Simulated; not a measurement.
# Equation of state of lutetium, dhcp

These are results of DFT, BLYP, plane waves (420 eV) with PAW, scalar-relativistic, not measurements. The PAW files were generated under PBE, with cores re-solved for the functional.

The cell is scaled uniformly from the relaxed one, with fractional coordinates and shape fixed. Energies are extrapolated to zero smearing, pressures are those at the given smearing. Magnetic state: spin not included.

```csv
V (Å³/atom),E − E₀ (meV/atom),P (GPa)
26.152,62.7,6.69
27.341,24.9,4.03
28.530,5.1,1.84
29.718,0.1,0.00
30.907,7.5,-1.53
32.096,25.2,-2.81
33.284,51.5,-3.89
```

(1) Fit a third-order Birch-Murnaghan equation.

Results:

(1) V₀ = 29.57 Å³/atom, B₀ = 42 GPa, B₀′ = 3.6.

Timing: 7 timed runs behind this (BLYP equation of state; inputs of 4 atoms) took 17 to 38 s of wall time each (median 24 s), on 2 threads (processor not recorded). The program was a development build.
